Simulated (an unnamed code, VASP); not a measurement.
**One calculation of AlFe4, two programs**

```
Al Fe
1.0
     4.27818    0.00000    0.00000
     0.00000    4.27818    0.00000
     0.00000    0.00000    4.27818
Al Fe
1 4
Direct
  0.00000 0.00000 0.00000
  0.50000 0.00000 0.00000
  0.00000 0.50000 0.00000
  0.00000 0.00000 0.50000
  0.50000 0.50000 0.50000
```

Alike in both runs: functional PBE; k mesh 4 × 4 × 4; occupations gaussian, width 0.1 eV; collinear spin.

The unnamed code relaxed the structure, and its values are those at the end. VASP's run is a single point on that final structure, the one shown.

|  | VASP | unnamed code |
| --- | --- | --- |
| version | VASP 6.6.1 | unnamed code |
| potentials or method | VASP PAW PBE potentials, release 64 (Al, Fe) | scalar-relativistic, plane waves, PAW |
| plane-wave cutoff (eV) | 520 | 420 |
| valence electrons in the cell | 35 | 67 |

The unnamed code gave:

```
gap on the k mesh at the Fermi level (eV)                     : none
pressure (GPa)                                                : 0.1
net moment per atom (μB)                                      : 2.01
size of the moment on the site where the two differ most (μB) : 2.31
```

Problem. Which values does VASP return?

Solution. gap on the k mesh at the Fermi level (eV): none; pressure (GPa): 0.3; net moment per atom (μB): 2.01; size of the moment on the site where the two differ most (μB): 2.39.

Site moments also hang on the region over which each program counts them. A gap of «none» marks a metal or a gap that the smearing closes. The two sets of potentials don't hold the same shells in valence.

Caveats: the k mesh is coarse (spacing up to 0.37 Å⁻¹), so the values aren't converged.

Cost of the runs:

- unnamed code: 26 s of wall time on 1 thread of an Intel Xeon Platinum 8375C (Ice Lake), started by `dft run input.yaml --threads 1 --pin off --max-ram 2560MiB --backend cpu --events-out ev --progress --plain --runs-dir out`.

Each run was timed once on a host shared with other jobs, which can slow it. The unnamed code's time covers its whole relaxation, of 6 steps. The unnamed code was a development build.
